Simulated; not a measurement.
## LuSe in the rocksalt structure

**The experiment.** The Crystallography Open Database holds a cell as deposited of cubic LuSe (space group Fm-3m), temperature not stated (1964): a = 5.576 Å, 21.67 Å³/atom.

The computed numbers are results of PBE, scalar-relativistic (no spin polarisation) in a plane-wave PAW code at 420 eV, 10×10×10 k-mesh, Gaussian smearing of 0.05 eV; PAW files: the program's generated set soft_2.

Space group Fm-3m (No. 225). a = 5.638 Å, b = 5.638 Å, c = 5.638 Å, α = 90.00°, β = 90.00°, γ = 90.00°
| atom | site | symmetry | x | y | z |
| --- | --- | --- | --- | --- | --- |
| Lu | 4b | m-3m | 0.5000 | 0.0000 | 0.0000 |
| Se | 4a | m-3m | 0.0000 | 0.0000 | 0.0000 |

The start was a prototype's sites filled with these elements; the Crystallography Open Database holds the compound in this structure.

The cell above was scaled in volume, its shape and atoms being fixed by the lattice's symmetry. Energies are counted from the cell above.

```
V (Å³/atom)  ΔE (meV/atom)  P (GPa)
      21.17           19.4      5.3
      21.51           10.0      3.7
      21.96              ?        ?
      22.41            0.0      0.0
      22.85            2.2     -1.5
      23.30            8.5     -3.0
      23.98           24.8     -4.7
      24.65           47.5     -6.2
```

(1) Fill in the withheld row.

(2) What do the points give for the equilibrium volume, the bulk modulus and its pressure derivative (third-order Birch–Murnaghan)?

Answers:

(1) ΔE (meV/atom): 2.4, P (GPa): 1.7.

(2) V0 = 22.40 Å³/atom, B0 = 82 GPa, B0′ isn't fixed: the energies give 5.2, and a fit of the pressures differs by over 0.35.

B0·V0 = 82.4 GPa × 22.40 Å³ = 11.52 eV/atom sets the scale: near the minimum ΔE ≈ ½ B0 V0 x², with x = V/V0 − 1, and a pressure of 0.8 GPa squeezes the volume by about 1 %. At the ends of the curve: x = −5.5 % predicts 17.3 meV/atom and the run gives 19.4; x = +10.0 % predicts 57.9 meV/atom and the run gives 47.5. The lopsidedness is anharmonic: atoms resist being pushed together more than being pulled apart.

**Comparison.** The computed cell (5.638 Å, 22.41 Å³/atom) differs from the database's by +3.4 % in volume, about +1.1 % in length. PBE usually overestimates volumes by a few per cent.

Scalar-relativistic only: spin–orbit splittings of the heavy atoms' levels are missing. The cell is a metal with an odd number of electrons, and spin polarisation wasn't tried.

Time and hardware: 8 of the runs behind this (PBE single point; inputs of 2 atoms) needed 3 to 22 s of wall time each (median 3.4 s), on 2 threads of Arm Neoverse N1. Launch command: `dft run input.yaml --threads 2 --pin off --max-ram 3072MiB --backend cpu --events-out ev --progress --plain --runs-dir out`. The hosts were shared with other jobs. The program was a development build.
